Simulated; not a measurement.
# Relaxing an invented SnH₂ structure

Level of theory: DFT PBE, scalar-relativistic, plane waves, PAW. Cutoff 420 eV, Gaussian smearing, Γ-centred meshes. Cell and atoms relax first on a coarse mesh, the cell is then made exact in the group found at 0.06 to 0.08 Å, and last on a converged mesh; the steps can't lower the symmetry of their start. No spin polarisation.

Recipe of this trial structure of SnH₂: random cell by space group and Wyckoff sites (P6/mmm, No. 191). Lengths were set from tabulated atomic sizes, so they are only a guess.

Space group P6/mmm (No. 191). a = 4.510 Å, b = 4.510 Å, c = 5.258 Å, α = 90.00°, β = 90.00°, γ = 120.00°
```csv
atom,site,symmetry,x,y,z
Sn,2c,-6m2,0.3333,0.6667,0.0000
H,4h,3m.,0.3333,0.6667,0.6297
```

The zero of energy is the elements' standard structures at the same level (H₂ as a molecule); no fitted shifts are applied. The references include grey tin.

Question: Where does the relaxation end?

Answer: The symmetry stays P6/mmm (No. 191). The volume per atom grows by 83.8 %, from 15.4 to 28.4 Å³. The shortest distance goes from 1.36 Å (H–H) to 0.75 Å (H–H). The ratio c/a of the conventional cell changes by a factor of 1.51. Conventional cell: a = 4.820 Å, c = 8.462 Å. Sn has 3 Sn at 2.78 Å; around H lies 1 H at 0.75 Å.

```cif
data_structure
_symmetry_space_group_name_H-M 'P 1'
_symmetry_Int_Tables_number 1
_cell_length_a 4.8196
_cell_length_b 4.8196
_cell_length_c 8.4625
_cell_angle_alpha 90.000
_cell_angle_beta 90.000
_cell_angle_gamma 120.000
_cell_volume 170.23
loop_
_atom_site_label
_atom_site_type_symbol
_atom_site_fract_x
_atom_site_fract_y
_atom_site_fract_z
_atom_site_occupancy
Sn1 Sn 0.33333 0.66667 0.00000 1
Sn2 Sn 0.66667 0.33333 0.00000 1
H1 H 0.33333 0.66667 0.54430 1
H2 H 0.33333 0.66667 0.45570 1
H3 H 0.66667 0.33333 0.45570 1
H4 H 0.66667 0.33333 0.54430 1
```

Question: How does it come out in energy, and is it a metal?

Answer: The energy over the elements is +0.20 eV/atom and the gap on the 6×6×4 mesh of the 6-atom cell is 0 eV (a metal).

The separate elements lie lower, so it is unstable against them.

The last run used Gaussian smearing of 0.10 eV. No dispersion correction is applied, so the spacing and binding between layers, chains or molecules are poorly described. With hydrogen, zero-point motion can shift formation energies by some tens of meV/atom. Symmetry constrained the relaxation, so the result can be a saddle point. Another cell of the same search, in I4_1/amd, lies 70 meV/atom lower, so this cell isn't the stable form at this level.

Timing: 4 of the runs behind this (PBE cell relaxation; inputs of 6 atoms) took 9.3 s to 2.4 min of wall time each, on one thread of Arm Neoverse V1. Launch command: `dft run input.yaml --threads 1 --pin off --max-ram 2560MiB --backend cpu --events-out ev --progress --plain --runs-dir out`. The hosts were shared, and the program was a development build.
